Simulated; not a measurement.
## Relaxing BeS in the wurtzite type

First guess:

```
CELL_PARAMETERS angstrom
3.34282 0.00000 0.00000
-1.67141 2.89497 0.00000
0.00000 0.00000 5.44880
ATOMIC_POSITIONS crystal
Be 0.33333 0.66667 0.00000
Be 0.66667 0.33333 0.50000
S 0.33333 0.66667 0.37600
S 0.66667 0.33333 0.87600
```

All numbers below come from an electronic-structure code, DFT, PBE, PAW with the program's default frozen-core files, scalar-relativistic.

Cell and atoms relax within the symmetry of the start on a 13×13×7 k mesh with 0.08 eV Fermi–Dirac smearing.

The start is built from a prototype, known or not as a phase of this compound; the cutoff is 420 eV.

Question: What is the pressure of the first guess?

Answer: 10.75 GPa.

Question: What does it relax to?

Answer: a = 3.439 Å, b = 3.439 Å, c = 5.667 Å, α = 90.00°, β = 90.00°, γ = 120.00° (conventional cell), 14.51 Å³ per atom:
```cif
data_structure
_symmetry_space_group_name_H-M 'P6_3mc'
_symmetry_Int_Tables_number 186
_cell_length_a 3.4390
_cell_length_b 3.4390
_cell_length_c 5.6671
_cell_angle_alpha 90.000
_cell_angle_beta 90.000
_cell_angle_gamma 120.000
_cell_volume 58.04
loop_
_atom_site_label
_atom_site_type_symbol
_atom_site_symmetry_multiplicity
_atom_site_Wyckoff_symbol
_atom_site_fract_x
_atom_site_fract_y
_atom_site_fract_z
_atom_site_occupancy
Be1 Be 2 b 0.33333 0.66667 0.00093 1
S1 S 2 b 0.33333 0.66667 0.37507 1
```

Question: How much energy does the relaxation release?

Answer: 42 meV/atom.

Cost: the run behind this (4 atoms in its input) took 15 s of wall time on one thread (processor not recorded). The program was a development build.
